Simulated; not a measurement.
An input:

```yaml
crystal:
  lattice:
    - [-2.0287155323, 2.0287155323, 2.0287155323]
    - [2.0287155323, -2.0287155323, 2.0287155323]
    - [2.0287155323, 2.0287155323, -2.0287155323]
  atoms:
    - { symbol: Na, position: [0.0, 0.0, 0.0] }
hamiltonian:
  xc: lda
  pseudopotentials:
    kind: paw
    paw:
      Na: "pseudopotentials/Na.paw"
basis:
  ecutwfc: 420
  fft_grid_basis: typed
kpoints:
  mp_grid: { grid: [11, 11, 11], shift: [0, 0, 0] }
magnetization:
  spin_polarized: false
scf:
  occupations: { method: methfessel_paxton, width: 0.3 }
  lower_state_search: "off"
output:
  stress: true
```

and its output:

```
Warning: the record states the generating functional pbe (its physics header spells it `PBE`), which answers neither for hamiltonian.xc's functional nor for the lda family's — results may be inconsistent (PPs are generated against a specific XC)
Engine: dft, x86_64-unknown-linux-gnu
Pseudopotentials: kind: paw
Pseudopotential: Na, paw, valence charge 9, recommended cutoff 420 eV (normal) 
Functional definition: SPW92
  exchange = slater_x
  correlation = pw_c
Crystal: 1 atoms, lattice volume = 33.398 Å³
Basis set: ecut = 420 eV, 627 PW (Γ)
Bands: 9, of which v1, the nominal top of the filled ones, is band 5 counted from 1 (4 counted from 0)
Symmetry: 48 space group operations
Space group: Im-3m (ITA 229), of the structure as read, at distance tolerance 3.2e-5 Å
k-points: 56 of 1331
Non-local potential: Na, projectors of the file, l = 0: 3, l = 1: 2, l = 2: 1
PAW form: soft (Blöchl's): semilocal exchange-correlation on the pseudo side does not see the compensation charge
PAW frozen core: Na, regenerated for the run's functional, and the local potential with it (the file was generated under x = pbe(κ = 0.804, μ = 0.2195149727645171), c = pbe(β = 0.06672455060314922))
PAW one-centre angular grid: Na, 110 points (default); XC on 64 Gauss nodes
Initial density: superposition of atomic densities (neutral atoms: chi_scale 0, normalization atom), corrected by the library's trained network
Initial wavefunctions: pseudopotential atomic-orbital guess
Functional: x = slater, c = lda
SCF iter   1: F=—  HF=-1466.613618 eV  |F-HF|=—  |Δ(HF+E_count)|=         —  Δρ=5.60e-3  dr2=4.28e-3  ethr=1.77e-3  ⟨swp⟩=4.9  Hψ=3010  notcnv=0
SCF iter   2: F=—  HF=-1466.610107 eV  |F-HF|=—  |Δ(HF+E_count)|=   3.51e-3  S|Δr|=    0.00e0  Δρ=1.53e-3  dr2=3.72e-4  ethr=4.76e-5  ⟨swp⟩=2.3  Hψ=1208  notcnv=0
SCF iter   3: F=—  HF=-1466.609981 eV  |F-HF|=—  |Δ(HF+E_count)|=   1.26e-4  S|Δr|=    0.00e0  Δρ=2.41e-4  dr2=1.33e-5  ethr=4.14e-6  ⟨swp⟩=2.2  Hψ=749  notcnv=0
SCF iter   4: F=—  HF=-1466.609999 eV  |F-HF|=—  |Δ(HF+E_count)|=   1.75e-5  S|Δr|=    0.00e0  Δρ=5.16e-5  dr2=5.39e-7  ethr=1.47e-7  ⟨swp⟩=1.6  Hψ=599  notcnv=0  defer=1
SCF iter   5: F=-1466.609999 eV  HF=-1466.609999 eV  |F-HF|=1.66e-8  |Δ(HF+E_count)|=   1.43e-7  S|Δr|=    0.00e0  Δρ=1.66e-5  dr2=7.01e-8  ethr=1.11e-9  ⟨swp⟩=4.1  Hψ=1504  notcnv=0
SCF 1 converged in 5 iterations: F = -1466.609999 eV  dr2 = 7.01e-8
SCF converged after 5 iterations
Stability not checked: this state was not tested for a lower state beside it, because cold or Methfessel-Paxton smearing, or corrected tetrahedra, fill the levels in a way that the test cannot read (fill_not_monotonic; see scf.lower_state_search)
Free energy (F): -1466.609999 eV
Harris-Foulkes:  -1466.609999 eV  (|F-HF|=1.66e-8)
Internal energy: -1466.611970 eV  (E = F + TS)
E sigma→0 (E₀):  -1466.610491 eV
Entropy (-TS):   0.001971 eV (1.971 meV/atom)
Fermi energy:    2.070970 eV
--- Per-component energies (eV) ---
  E_band       = -237.423835
  E_kinetic    = 120.234644
  E_local      = -1411.737518  (includes V_loc(G=0)·N_el)
  E_nonlocal   = 116.669250
  E_hartree    = 513.288379
  E_xc         = -37.460098
  E_vxc        = -48.741864  (∫ρ·V_xc dr)
  E_paw        = -244.670547  (= ΣΔE_a)
  E_vpaw       = -40.415499  (= ΣTr[D̂ρ^β])
  E_aug_tail   = -0.000012  (compensation charges beyond the density's cutoff)
  E_ewald      = -523.076957
  E_core_change = 0.140890  (= ΣΔE_core)
  E_smearing   = 0.001971  (= −TS)
  E_closure    = -0.000000  (closes the sum)
  Σ components = -1466.609999   (vs F -1466.609999, Δ=0.00e0)
--- Stress (GPa, compression-positive) ---
       -0.046033      -0.000000       0.000000
        0.000000      -0.046033       0.000000
        0.000000      -0.000000      -0.046033
  P = ⅓ Tr σ = -0.0460 GPa (-0.460 kbar)
```

Launched by

```sh
dft run input.yaml --threads 2 --pin off --max-ram 5120MiB --backend cpu --events-out ev --progress --plain --runs-dir out
```

On 2 threads of AMD EPYC 9R45 (Zen 5) (shared host) this took about 0.2 s of wall time and 0.31 s of CPU time, with 0.32 GiB at the peak.
